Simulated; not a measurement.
A generator proposed this cell of ZrTi3N4.

```yaml
crystal:
  lattice:
    - [3.29134, 0.00000, 0.00000]
    - [0.00000, 3.29134, 0.00000]
    - [0.00000, 0.00000, 9.30931]
  atoms:
    - { symbol: Zr, position: [0.00000, 0.00000, 0.50000] }
    - { symbol: Ti, position: [0.00000, 0.00000, 0.00000] }
    - { symbol: Ti, position: [0.50000, 0.50000, 0.25000] }
    - { symbol: Ti, position: [0.50000, 0.50000, 0.75000] }
    - { symbol: N, position: [0.00000, 0.00000, 0.25000] }
    - { symbol: N, position: [0.50000, 0.50000, 0.50000] }
    - { symbol: N, position: [0.00000, 0.00000, 0.75000] }
    - { symbol: N, position: [0.50000, 0.50000, 0.00000] }
```

These are results of an electronic-structure code, DFT PBE, scalar-relativistic, plane waves, PAW, not measurements. Cutoff 420 eV; k points 6×6×2 on the computed 8-atom cell (Γ-centred); Gaussian smearing, width 0.10 eV; collinear spin from starting moments 0.0 1.0 1.0 1.0 0.0 0.0 0.0 0.0 μB.

Energies over the elements count from the elements' standard structures at the same level (N₂ as a molecule), with no fitted energy shifts.

Q: How far from equilibrium is it?

A: The pressure is -34.1 GPa (the mean over three directions, positive in compression), the largest force is 0.65 eV/Å, and the energy is −1.35 eV/atom against the elements. The shortest distance is 2.33 Å.

Q: How much does it gain on relaxing, and where does it end?

A: Relaxing gains about 0.31 eV/atom (the start's value is from the coarse mesh, so the gain is rough) in 14 ionic steps and ends at −1.67 eV/atom on the finer mesh. The symmetry stays P4/mmm (No. 123). The volume per atom shrinks by 18.0 %, from 12.6 to 10.3 Å³. The shortest distance goes from 2.33 Å (Ti–N and Zr–N) to 2.06 Å (Ti–N). Conventional cell: a = 3.085 Å, c = 8.689 Å. Around Zr lie 6 N at 2.18–2.24 Å, 4 Zr at 3.08 Å and 8 Ti at 3.16 Å; around Ti on a site of symmetry 4/mmm lie 6 N at 2.10–2.18 Å; around N on a site of symmetry 4mm lie 5 Ti at 2.10–2.18 Å and 1 Zr at 2.24 Å; 3 more sites not described.

The last run used a 12×12×6 mesh (in the run's order of axes) for its 8-atom cell and Gaussian smearing of 0.10 eV. The relaxation can't lower the symmetry of the start. A structure relaxed within its symmetry needn't be a true minimum.

Wall-clock times with 8 atoms in the input, where recorded: PBE single point, 10 s; PBE cell relaxation (2 runs), 44 to 49 s each. They ran on one thread of AMD EPYC 9R45 (Zen 5). Launch command: `dft run input.yaml --threads 1 --pin off --max-ram 2560MiB --backend cpu --events-out ev --progress --plain --runs-dir out`. This isn't a like-for-like benchmark. The hosts were shared, so the times are rough. The program was a development build.
